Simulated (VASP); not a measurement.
# Cr (P6_3/mmc) in VASP: notebook

One crystal, Cr, is run at these levels: revPBE; tasks: single point.

All numbers are computed with VASP 6.6.1; they aren't measurements. Logs are shortened: lines on timing, memory, paths and dates and some standing lists are left out, and cuts for length are marked.

## Step 1: The structure

It takes space group P6_3/mmc (No. 194, hexagonal). Conventional cell: a = 2.502 Å, b = 2.502 Å, c = 4.469 Å, α = 90.00°, β = 90.00°, γ = 120.00°. Cr (site symmetry -6m2) is surrounded by 12 Cr at 2.50 to 2.66 Å.

This isn't the form of Cr at room conditions, which is bcc.

## Step 2: Single point, revPBE

Input file INCAR:

```
SYSTEM = Cr
ALGO = Fast ; EDIFF = 1E-6
ENCUT = 520 ; GGA = RE
ISIF = 2 ; ISMEAR = -1
LASPH = .True. ; LCHARG = .True.
LELF = .True. ; LREAL = .False.
LVHAR = .True. ; LWAVE = .False.
NBANDS = 19 ; NELM = 60
PREC = Accurate ; SIGMA = 0.1
```

Input file KPOINTS:

```
k-points
0
Gamma
  24 24 12
  0 0 0
```

Input file POSCAR:

```
Cr
1.0
    2.5020384049      0.0000000000      0.0000000000
   -1.2510192024      2.1668288199      0.0000000000
    0.0000000000      0.0000000000      4.4688933305
Cr
2
Direct
    0.3333333333      0.6666666667      0.2500000000
    0.6666666667      0.3333333333      0.7500000000
```

Potentials or basis: VASP PAW PBE potentials, release 64 (Cr_pv).

Run with:

```bash
cat potpaw_PBE.64/Cr_pv/POTCAR > POTCAR
mpirun -np 1 vasp_std > vasp.out
```

OUTCAR:

```text
SYSTEM = Cr
   EDIFF = 1E-6
   ENCUT = 520
   GGA = RE
   ISIF = 2
   ISMEAR = -1
   LASPH = .True.
   LREAL = .False.
   NELM = 60
   PREC = Accurate

 ion  position               nearest neighbor table
   1  0.333  0.667  0.250-   2 2.66   2 2.66   2 2.66   2 2.66   2 2.66   2 2.66
   2  0.667  0.333  0.750-   1 2.66   1 2.66   1 2.66   1 2.66   1 2.66   1 2.66

  LATTYP: Found a hexagonal cell.
 ALAT       =     2.5020384049
 C/A-ratio  =     1.7861010134

  Lattice vectors:

 A1 = (   2.5020384049,   0.0000000000,   0.0000000000)
 A2 = (  -1.2510192024,   2.1668288199,   0.0000000000)
 A3 = (   0.0000000000,   0.0000000000,   4.4688933305)

Analysis of symmetry for initial positions (statically):
=====================================================================
 Subroutine PRICEL returns:
 Original cell was already a primitive cell.

 Routine SETGRP: Setting up the symmetry group for a
 hexagonal supercell.

 Subroutine GETGRP returns: Found 24 space group operations
 (whereof 12 operations were pure point group operations)
 out of a pool of 24 trial point group operations.

The static configuration has the point symmetry D_3d.
 The point group associated with its full space group is D_6h.

Analysis of symmetry for dynamics (positions and initial velocities):
=====================================================================
 Subroutine PRICEL returns:
 Original cell was already a primitive cell.

 Routine SETGRP: Setting up the symmetry group for a
 hexagonal supercell.

 Subroutine GETGRP returns: Found 24 space group operations
 (whereof 12 operations were pure point group operations)
 out of a pool of 24 trial point group operations.

The dynamic configuration has the point symmetry D_3d.
 The point group associated with its full space group is D_6h.

 Subroutine INISYM returns: Found 24 space group operations
 (whereof 12 operations are pure point group operations),
 and found     1 'primitive' translations

----------------------------------------------------------------------------------------

                                     Primitive cell

  volume of cell :      24.2281

  direct lattice vectors                    reciprocal lattice vectors
     2.502038405  0.000000000  0.000000000     0.399674121  0.230751961  0.000000000
    -1.251019202  2.166828820  0.000000000     0.000000000  0.461503923  0.000000000
     0.000000000  0.000000000  4.468893331     0.000000000  0.000000000  0.223769047

  length of vectors
     2.502038405  2.502038405  4.468893331     0.461503923  0.461503923  0.223769047

  position of ions in fractional coordinates (direct lattice)
     0.333333333  0.666666667  0.250000000
     0.666666667  0.333333333  0.750000000

  ion indices of the primitive-cell ions
   primitive index   ion index
                 1           1
                 2           2

----------------------------------------------------------------------------------------

 KPOINTS: k-points

Automatic generation of k-mesh.
 Grid dimensions read from file:
 generate k-points for:   24   24   12

 Generating k-lattice:

  Cartesian coordinates                     Fractional coordinates (reciprocal lattice)
     0.016653088  0.009614665  0.000000000     0.041666667  0.000000000  0.000000000
     0.000000000  0.019229330  0.000000000     0.000000000  0.041666667  0.000000000
     0.000000000  0.000000000  0.018647421     0.000000000  0.000000000  0.083333333

  Length of vectors
     0.019229330  0.019229330  0.018647421

  Shift w.r.t. Gamma in fractional coordinates (k-lattice)
     0.000000000  0.000000000  0.000000000

 Subroutine IBZKPT returns following result:
 ===========================================

 Found    427 irreducible k-points:

 Following reciprocal coordinates:
            Coordinates               Weight
  0.000000  0.000000  0.000000      1.000000
  0.041667 -0.000000  0.000000      6.000000
  0.083333  0.000000  0.000000      6.000000
  0.125000 -0.000000  0.000000      6.000000
  0.166667  0.000000  0.000000      6.000000
  0.208333  0.000000  0.000000      6.000000
[... 16 lines left out ...]
  0.416667  0.041667  0.000000     12.000000
  0.458333  0.041667  0.000000     12.000000
 [... further k-points ...]
   k-points           NKPTS =    427   k-points in BZ     NKDIM =    427   number of bands    NBANDS=     19
   number of dos      NEDOS =    301   number of ions     NIONS =      2
   total plane-waves  NPLWV =  14400
   dimension x,y,z NGX =    20 NGY =   20 NGZ =   36
   dimension x,y,z NGXF=    40 NGYF=   40 NGZF=   72
   ions per type =               2
   NGX,Y,Z   is equivalent  to a cutoff of  13.29, 13.29, 13.39 a.u.
   NGXF,Y,Z  is equivalent  to a cutoff of  26.58, 26.58, 26.78 a.u.
 SYSTEM =  Cr
   PREC   = accura    normal or accurate (medium, high low for compatibility)
   ISTART =      0    job   : 0-new  1-cont  2-samecut
   ICHARG =      2    charge: 1-file 2-atom 10-const
   ISPIN  =      1    spin polarized calculation?
   LNONCOLLINEAR =      F non collinear calculations
   LSORBIT =      F    spin-orbit coupling
   LASPH  =      T    aspherical Exc in radial PAW
   ENCUT  =  520.0 eV  38.22 Ry    6.18 a.u.   4.65  4.65  8.31*2*pi/ulx,y,z
   NELM   =     60;   NELMIN=  2; NELMDL= -5     # of ELM steps
   EDIFF  = 0.1E-05   stopping-criterion for ELM
   LREAL  =      F    real-space projection
   EDIFFG = 0.1E-04   stopping-criterion for IOM
   NSW    =      0    number of steps for IOM
   IBRION =     -1    ionic relax: 0-MD 1-quasi-New 2-CG
   NFREE  =      0    steps in history (QN), initial steepest desc. (CG)
   ISIF   =      2    stress and relaxation
   ISYM   =      2    0-nonsym 1-usesym 2-fastsym
   POTIM  = 0.5000    time-step for ionic-motion
   TEBEG  =    0.0;   TEEND  =   0.0 temperature during run
   PSTRESS=    0.0 pullay stress
   NELECT =      24.0000    total number of electrons
   NUPDOWN=      -1.0000    fix difference up-down
   EMIN   =  10.00;   EMAX   =-10.00  energy-range for DOS
   EFERMI =   0.00;   METHOD = LEGACY
   ISMEAR =    -1;   SIGMA  =   0.10  broadening in eV -4-tet -1-fermi 0-gaus
   EFERMI_NEDOS =   21; number of points for ismear=-14 and -15
   IALGO  =     68    algorithm
   IMIX   =      4    mixing-type and parameters
     AMIX     =   0.40;   BMIX     =  1.00
     AMIX_MAG =   1.60;   BMIX_MAG =  1.00
  volume/ion in A,a.u.               =      12.11        81.75
  Fermi-wavevector in a.u.,A,eV,Ry     =   1.631946  3.083930 36.235675  2.663247
  Thomas-Fermi vector in A             =   2.723998
   LORBIT       =      0    0 simple, 1 ext, 2 COOP (PROOUT), +10 PAW based schemes
   GGA     = RE    functional components
   LHFCALC =     F    Hartree Fock is set to
   AEXX    =    0.0000 exact exchange contribution
   IVDW    =     0    specifies the selected vdW correction
   LEPSILON=     F    determine dielectric tensor
   LRPA    =     F    only Hartree local field effects (RPA)
 non-spin polarized calculation
 RMM-DIIS sequential band-by-band and
  energy-cutoff  :      520.00
  volume of cell :       24.23
 maximum number of plane-waves:       672
 NGX is ok and might be reduce to    20
   NGX =  9   NGY =  9   NGZ = 17

 number of electron      24.0000010 magnetization

 Free energy of the ion-electron system (eV)
  ---------------------------------------------------
  ext. energy  EPLUGINS =         0.00000000
  ---------------------------------------------------
  free energy    TOTEN  =       -17.45758032 eV

  energy without entropy =      -17.35029065  energy(sigma->0) =      -17.40393549

 E-fermi :  10.2415     XC(G=0): -13.2913

 val. band max:       10.2411656954   @ k =   0.3750   0.0833   0.1667
 cond. band min:      10.2425157318   @ k =   0.1250  -0.0000   0.1667
 fundamental gap:      0.0013500364
 Fermi energy:        10.2414661593

 k-point     1 :       0.0000    0.0000    0.0000
  band No.  band energies     occupation
      1     -33.0499      2.00000
      2     -32.4226      2.00000
      3     -32.2706      2.00000
      4     -32.2706      2.00000
      5     -32.2101      2.00000
      6     -32.2101      2.00000
[... 11 lines left out ...]
     18      12.3754      0.00000
     19      18.1683      0.00000

 k-point     2 :       0.0417   -0.0000    0.0000
  band No.  band energies     occupation
      1     -33.0454      2.00000
      2     -32.4230      2.00000
      3     -32.2843      2.00000
      4     -32.2743      2.00000
      5     -32.2241      2.00000
      6     -32.2126      2.00000
[... 11 lines left out ...]
     18      12.5793      0.00000
     19      18.1616      0.00000

 k-point     3 :       0.0833    0.0000    0.0000
  band No.  band energies     occupation
      1     -33.0322      2.00000
      2     -32.4243      2.00000
      3     -32.3243      2.00000
      4     -32.2852      2.00000
      5     -32.2647      2.00000
      6     -32.2200      2.00000
[... 11 lines left out ...]
     18      13.0758      0.00000
     19      18.1616      0.00000

 k-point     4 :       0.1250   -0.0000    0.0000
  band No.  band energies     occupation
      1     -33.0108      2.00000
      2     -32.4268      2.00000
      3     -32.3879      2.00000
      4     -32.3288      2.00000
      5     -32.3022      2.00000
      6     -32.2319      2.00000
[... 11 lines left out ...]
     18      13.7231      0.00000
     19      18.1641      0.00000

 k-point     5 :       0.1667    0.0000    0.0000
  band No.  band energies     occupation
      1     -32.9821      2.00000
      2     -32.4708      2.00000
      3     -32.4307      2.00000
      4     -32.4111      2.00000
      5     -32.3241      2.00000
      6     -32.2476      2.00000
[... 11 lines left out ...]
     18      14.4547      0.00000
     19      18.1776      0.00000
[... 334 lines left out ...]
      2     -32.8331      2.00000
      3     -32.8018      2.00000
      4     -32.4767      2.00000
      5     -32.4438      2.00000
      6     -32.3419      2.00000
[... 11 lines left out ...]
     18      18.2772      0.00000
     19      18.2777      0.00000

 k-point    22 :       0.3750    0.0417    0.0000
  band No.  band energies     occupation
      1     -32.9822      2.00000
      2     -32.8995      2.00000
      3     -32.7638      2.00000
      4     -32.4926      2.00000
      5     -32.4630      2.00000
      6     -32.3569      2.00000
[... 11 lines left out ...]
     18      17.8611      0.00000
     19      19.1290      0.00000

 k-point    23 :       0.4167    0.0417    0.0000
  band No.  band energies     occupation
      1     -33.0327      2.00000
      2     -32.9461      2.00000
      3     -32.7332      2.00000
      4     -32.5076      2.00000
      5     -32.4765      2.00000
      6     -32.3676      2.00000
[... 11 lines left out ...]
     18      17.0922      0.00000
     19      19.9095      0.00000

 k-point    24 :       0.4583    0.0417    0.0000
  band No.  band energies     occupation
      1     -33.0588      2.00000
      2     -32.9701      2.00000
      3     -32.7153      2.00000
      4     -32.5174      2.00000
      5     -32.4835      2.00000
      6     -32.3731      2.00000
[... 11 lines left out ...]
     18      16.3643      0.00000
     19      20.4368      0.00000

 [... further k-points ...]
[... 5 lines left out ...]
  --------------------------------------------------------------------------------------
  -------------------------------------------------------------------------------------
  Total       -0.0558945     -0.0558945     -0.0615638     -0.0000000     -0.0000000     -0.0000000
  in kB       -3.6962512     -3.6962512     -4.0711540     -0.0000000     -0.0000000     -0.0000000
  external PRESSURE =      -3.8212188 kB  Pullay stress =       0.0000000 kB

 VOLUME and BASIS-vectors are now :
 -----------------------------------------------------------------------------
  energy-cutoff  :      520.00
  volume of cell :       24.23
      direct lattice vectors                 reciprocal lattice vectors
     2.502038405  0.000000000  0.000000000     0.399674121  0.230751961  0.000000000
    -1.251019202  2.166828820  0.000000000     0.000000000  0.461503923  0.000000000
     0.000000000  0.000000000  4.468893331     0.000000000  0.000000000  0.223769047

 POSITION                                       TOTAL-FORCE (eV/Angst)
 -----------------------------------------------------------------------------------
     -0.00000      1.44455      1.11722         0.000000     -0.000000      0.000000
      1.25102      0.72228      3.35167        -0.000000      0.000000      0.000000
 -----------------------------------------------------------------------------------
    total drift:                                0.000000     -0.000000      0.000000

  FREE ENERGIE OF THE ION-ELECTRON SYSTEM (eV)
  ---------------------------------------------------
  free  energy   TOTEN  =       -17.4575803204 eV

  energy  without entropy=      -17.3502906524  energy(sigma->0) =      -17.40393549
```

It took 2.1 min on 1 thread of AMD EPYC 9R45 (Zen 5), shared host; peak memory 0.23 GiB.

Results:

```
Free energy            : -17.4576 eV
Pressure               : -0.4 GPa
Band gap on the k mesh : none (metal or under the smearing width)
```

Levels at points of the mesh, in eV from the Fermi level:
| k point | band 8 | band 9 | band 10 | band 11 | band 12 | band 13 | band 14 | band 15 | band 16 | band 17 |
| --- | --- | --- | --- | --- | --- | --- | --- | --- | --- | --- |
| (0.00, 0.00, 0.00) | -4.00 | -1.17 | -0.34 | -0.34 | -0.27 | -0.02 | -0.02 | 1.04 | 1.04 | 2.13 |
| (0.50, 0.00, 0.00) | -3.40 | -3.30 | -0.90 | -0.62 | -0.28 | -0.14 | 2.24 | 2.74 | 2.86 | 3.97 |
| (0.00, 0.00, 0.50) | -5.60 | -1.57 | -1.57 | -0.32 | -0.32 | -0.32 | -0.32 | 1.75 | 1.75 | 1.75 |
| (0.50, 0.00, 0.50) | -3.83 | -2.40 | -2.40 | 0.92 | 0.92 | 1.23 | 1.23 | 2.80 | 2.80 | 3.35 |

Caveat: the PAW data sets were made with another functional, which shifts forces and pressure a little; the run has no spin polarisation. Spin polarisation is off, so any magnetic state and its effect on volume and gap are missing.

(Continued in part 2 of 2.)
